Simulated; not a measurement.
A trial cell of La4LuF3, before relaxation:

```
La Lu F
1.0
     4.98059    0.00000    0.00000
    -2.49030    4.31332    0.00000
     0.00000    0.00000   10.15651
La Lu F
4 1 3
Direct
  0.33333 0.66667 0.82420
  0.66667 0.33333 0.82420
  0.66667 0.33333 0.17580
  0.33333 0.66667 0.17580
  0.00000 0.00000 0.00000
  0.50000 0.00000 0.50000
  0.00000 0.50000 0.50000
  0.50000 0.50000 0.50000
```

Level of theory: DFT PBE, scalar-relativistic, plane waves, PAW. Cutoff 420 eV, Gaussian smearing, Γ-centred meshes. Cell and atoms relax first on a coarse mesh, the cell is then made exact in the group found at 0.06 to 0.08 Å, and last on a converged mesh; the steps can't lower the symmetry of their start. No spin polarisation.

A guess keeps its type if space group and coordination stay and the shape of the cell changes little (axis ratios within about 15 %, angles within 6°); the volume may change.

Question: Does it keep its structure type, or change into something else?

Answer: It doesn't keep its type. The symmetry stays P6/mmm (No. 191). The volume per atom grows by 6.3 %, from 27.3 to 29.0 Å³. The shortest distance goes from 2.49 Å (F–F) to 2.59 Å (La–F). The ratio c/a of the conventional cell changes by a factor of 0.62. Counting neighbours within 15 % of an atom's shortest distance, the start has F 4, La 3, Lu 12 and the end F 4, La 3, Lu 12. In detail, at the end around La lie 3 F at 2.59 Å, 4 La at 3.44–3.65 Å, 1 La at 3.88 Å and 3 Lu at 3.90 Å; Lu is surrounded by 12 La at 3.90 Å; around F lie 4 La at 2.59 Å and 4 F at 2.98 Å.

```cif
data_structure
_symmetry_space_group_name_H-M 'P 1'
_symmetry_Int_Tables_number 1
_cell_length_a 5.9647
_cell_length_b 5.9647
_cell_length_c 7.5248
_cell_angle_alpha 90.000
_cell_angle_beta 90.000
_cell_angle_gamma 120.000
_cell_volume 231.85
loop_
_atom_site_label
_atom_site_type_symbol
_atom_site_fract_x
_atom_site_fract_y
_atom_site_fract_z
_atom_site_occupancy
La1 La 0.33333 0.66667 0.75750 1
La2 La 0.66667 0.33333 0.75750 1
La3 La 0.66667 0.33333 0.24250 1
La4 La 0.33333 0.66667 0.24250 1
Lu1 Lu 0.00000 0.00000 0.00000 1
F1 F 0.50000 0.00000 0.50000 1
F2 F 0.00000 0.50000 0.50000 1
F3 F 0.50000 0.50000 0.50000 1
```

The last run used a 6×6×4 mesh (in the run's order of axes) for its 8-atom cell and Gaussian smearing of 0.10 eV. A structure relaxed within its symmetry needn't be a true minimum. Another cell of the same search, in P3m1, lies 138 meV/atom lower, so this cell isn't the stable form at this level.

Cost: 3 of the runs behind this (PBE cell relaxation; inputs of 8 atoms) took 4.2 to 13 min of wall time each, on one thread of Intel Xeon at 2.5 GHz (Skylake/Cascade Lake). Launch command: `dft run input.yaml --threads 1 --pin off --max-ram 2560MiB --backend cpu --events-out ev --progress --plain --runs-dir out`. The hosts were shared, and the program was a development build.
